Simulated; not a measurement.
The calculation used DFT PBE, scalar-relativistic, plane waves, PAW. Settings: cutoff 420 eV, Γ-centred meshes spaced at most about 0.3 Å⁻¹ (2π included), Gaussian smearing. No spin polarisation.

Temperature and zero-point effects are left out.

Compare these two cells of Sn5GeO6, each relaxed at this level.

A.

```
Sn Ge O
1.0
     5.09532    0.00000    0.00000
     0.00238    5.45356    0.00000
     0.03053    2.35989    8.10125
Sn Ge O
5 1 6
Direct
  0.24224 0.69527 0.66892
  0.23296 0.31358 0.33247
  0.77515 0.80440 0.33254
  0.77740 0.19331 0.66338
  0.76512 0.49404 0.00210
  0.19648 0.03564 0.98181
  0.98706 0.00918 0.49801
  0.04007 0.36216 0.83936
  0.99246 0.60001 0.18073
  0.03639 0.50621 0.50717
  0.97840 0.87297 0.84308
  0.97628 0.11323 0.15042
```

B.

```
Sn Ge O
1.0
     3.83002    0.00000    0.00000
     0.00000    3.83002    0.00000
     0.00000    0.00000   14.97347
Sn Ge O
5 1 6
Direct
  0.50000 0.50000 0.07077
  0.50000 0.50000 0.40973
  0.50000 0.50000 0.75122
  0.00000 0.00000 0.25316
  0.00000 0.00000 0.59436
  0.00000 0.00000 0.92802
  0.00000 0.50000 0.99250
  0.00000 0.50000 0.33136
  0.00000 0.50000 0.67251
  0.50000 0.00000 0.99250
  0.50000 0.00000 0.33136
  0.50000 0.00000 0.67251
```

Question: Which would you expect to be lower, and how large is the difference?

Answer: A is lower, by 10 meV/atom. A has space group P1 (No. 1), 18.8 Å³/atom and a gap of 0.74 eV on its mesh; B has space group P4mm (No. 99), 18.3 Å³/atom and a gap of 0.70 eV. Counting O atoms around Ge and Sn (those within 1.25 times the shortest such distance or 1.15 times the sum of covalent radii, 1.27 where that leaves under three; a plus sign parts nearer from farther groups; a slash parts the counts of unlike sites), A has Sn 3+1/4, Ge 3 and B has Sn 4, Ge 4. In A, Sn on its first site is surrounded by 4 O at 2.20–2.38 Å; Ge is surrounded by 3 O at 1.95–2.01 Å; O on its first site has 4 Sn at 2.21–2.31 Å and 4 O at 2.73–2.83 Å; 9 more sites not described. In B, Sn on its first site has 4 O at 2.25 Å; around Ge lie 4 O at 2.14 Å; around O on its first site lie 2 Ge at 2.14 Å, 2 Sn at 2.25 Å and 4 O at 2.71 Å; 6 more sites not described. Origin: A, invented, then shaken at random and relaxed again; B, invented. Checks on B: imaginary modes on a 2×2×1 q mesh (to 145i cm⁻¹).

Weakly bound directions are ill-defined at this level, which has no dispersion term (P1, P4mm), and this can change margins and order among such cells. Kohn–Sham gaps at this level usually fall short of measured ones. Cells relaxed within their symmetry can be saddle points.
